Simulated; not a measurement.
A crystal relaxed with r2SCAN has space group Imm2 (No. 44) and a = 4.453 Å, b = 13.350 Å, c = 6.298 Å.

```tsv
atom	site	x	y	z
Al	4d	0.5000	0.1684	0.4997
Sb	4d	0.0000	0.1735	0.2607
Xx	2a	0.0000	0.0000	0.0010
Sb	2b	0.5000	0.0000	0.7283
```

r2SCAN gives an indirect gap of 1.28 eV, from Γ to S; the least direct gap is 1.29 eV at Γ. Least and direct gap differ so little that the kind isn't settled. The lowest empty level at Γ lies only 9 meV higher, so the place of the conduction bottom isn't settled. The HSE06 gap is direct at Γ: 1.52 eV. The lowest empty level at S lies only 34 meV higher, so the place of the conduction bottom isn't settled. PBE gives a direct gap of 0.78 eV at Γ. Meshes: r2SCAN 8×8×8, HSE06 4×4×4, PBE 8×8×8.

**Question.** Which element is Xx?
A. Ga
B. In
C. B
D. Tl

**Answer.** B. Xx is In: an ordered 6-atom cell of Al2InSb3 on the zincblende lattice (Imm2). Around Al lie 4 Sb at 2.67–2.69 Å; around Sb lie 3 Al at 2.67–2.69 Å and 1 In at 2.84 Å; around In lie 4 Sb at 2.81–2.84 Å; around Sb lie 2 Al at 2.67 Å and 2 In at 2.81 Å.

Note: simulated data, non-magnetic, for a generated structure that need not be the stable one.

No spin-orbit coupling is included; it can move band edges with weight on the heavy atoms by tenths of an eV.

Cost: 6 timed runs behind this (inputs of 6 atoms) needed 28 s to 3.6 min of wall time each (median 60 s), on 4 threads of Arm Neoverse V2. Of these: PBE band structure, 28 s; PBE relaxation, 36 s; r2SCAN single point, 37 s; r2SCAN relaxation, 83 s; HSE06 single point, 3.6 min. This isn't a like-for-like benchmark. The hosts were shared, and the program was a development build.
